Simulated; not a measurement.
Geometry optimisation: input, command and trajectory.

```yaml
crystal:
  lattice:
    - [0.0, 3.3458779669, 3.3458779669]
    - [3.3458779669, 0.0, 3.3458779669]
    - [3.3458779669, 3.3458779669, 0.0]
  atoms:
    - { symbol: Ag, position: [0.0, 0.0, 0.0] }
    - { symbol: Au, position: [0.5, 0.5, 0.5] }
    - { symbol: Au, position: [0.25, 0.25, 0.25] }
    - { symbol: Au, position: [0.75, 0.75, 0.75] }
basis:
  ecutwfc: 420
kpoints:
  mp_grid: { grid: [4, 4, 4] }
hamiltonian:
  xc: pbe
scf:
  occupations: { method: gaussian, width: 0.1 }
  lower_state_search: "off"
output:
  forces: true
  stress: true
  eigenvalues: true
relax:
  adjacent_minimum: "off"
  f_tol: 0.04
  max_steps: 70
  cell: { stress_tol: 0.4 }
```

```bash
dft run input.yaml --threads 1 --pin off --max-ram 2560MiB --backend cpu --events-out ev --progress --plain --runs-dir out
```

Computed with an electronic-structure code, DFT PBE, scalar-relativistic, plane waves, PAW.

Of 5 frames 5 are shown, positions in Å and forces in eV/Å; the SCF threshold varies from step to step. Steps run on the plane waves of an earlier cell, with a Pulay correction in the pressure. The basis is chosen afresh for the last frame, the zero of the energies, and at times for earlier ones too; energy and pressure step there, also at an unchanged geometry. The mark taken_back stands on steps that the optimiser undid.

```xyz
4
Lattice="0.0000 3.3459 3.3459 3.3459 0.0000 3.3459 3.3459 3.3459 0.0000" Properties=species:S:1:pos:R:3:forces:R:3 pbc="T T T" step=1 free_energy_over_end_meV_per_atom=13.36 pressure_GPa=-5.03
Ag    0.0000    0.0000    0.0000    0.0000    0.0000    0.0000
Au    3.3459    3.3459    3.3459    0.0000    0.0000    0.0000
Au    1.6729    1.6729    1.6729    0.0000    0.0000    0.0000
Au    5.0188    5.0188    5.0188    0.0000    0.0000    0.0000
4
Lattice="0.0000 3.2155 3.2155 3.2155 0.0000 3.2155 3.2155 3.2155 0.0000" Properties=species:S:1:pos:R:3:forces:R:3 pbc="T T T" step=2 free_energy_over_end_meV_per_atom=43.83 pressure_GPa=12.02 taken_back
Ag    0.0000    0.0000    0.0000    0.0000    0.0000    0.0000
Au    3.2155    3.2155    3.2155    0.0000    0.0000    0.0000
Au    1.6078    1.6078    1.6078    0.0000    0.0000    0.0000
Au    4.8233    4.8233    4.8233    0.0000    0.0000    0.0000
4
Lattice="0.0000 3.3053 3.3053 3.3053 0.0000 3.3053 3.3053 3.3053 0.0000" Properties=species:S:1:pos:R:3:forces:R:3 pbc="T T T" step=3 free_energy_over_end_meV_per_atom=0.16 pressure_GPa=-0.96
Ag    0.0000    0.0000    0.0000    0.0000    0.0000    0.0000
Au    3.3053    3.3053    3.3053    0.0000    0.0000    0.0000
Au    1.6526    1.6526    1.6526    0.0000    0.0000    0.0000
Au    4.9579    4.9579    4.9579    0.0000    0.0000    0.0000
4
Lattice="0.0000 3.2969 3.2969 3.2969 0.0000 3.2969 3.2969 3.2969 0.0000" Properties=species:S:1:pos:R:3:forces:R:3 pbc="T T T" step=4 free_energy_over_end_meV_per_atom=-0.30 pressure_GPa=0.00
Ag    0.0000    0.0000    0.0000    0.0000    0.0000    0.0000
Au    3.2969    3.2969    3.2969    0.0000    0.0000    0.0000
Au    1.6484    1.6484    1.6484    0.0000    0.0000    0.0000
Au    4.9453    4.9453    4.9453    0.0000    0.0000    0.0000
4
Lattice="0.0000 3.2969 3.2969 3.2969 0.0000 3.2969 3.2969 3.2969 0.0000" Properties=species:S:1:pos:R:3:forces:R:3 pbc="T T T" step=5 free_energy_over_end_meV_per_atom=0.00 pressure_GPa=0.00
Ag    0.0000    0.0000    0.0000    0.0000    0.0000    0.0000
Au    3.2969    3.2969    3.2969    0.0000    0.0000    0.0000
Au    1.6484    1.6484    1.6484    0.0000    0.0000    0.0000
Au    4.9453    4.9453    4.9453    0.0000    0.0000    0.0000
```

The start puts this composition into another compound's structure type, which needn't suit it. At the end the space group is Fm-3m (tolerance 0.05 Å).

Time: 9.5 s on 1 thread of Arm Neoverse V1, with other jobs on the host, peak memory 0.33 GiB.

The k mesh is coarse. Spin–orbit coupling is left out, which can shift energies with elements as heavy as these.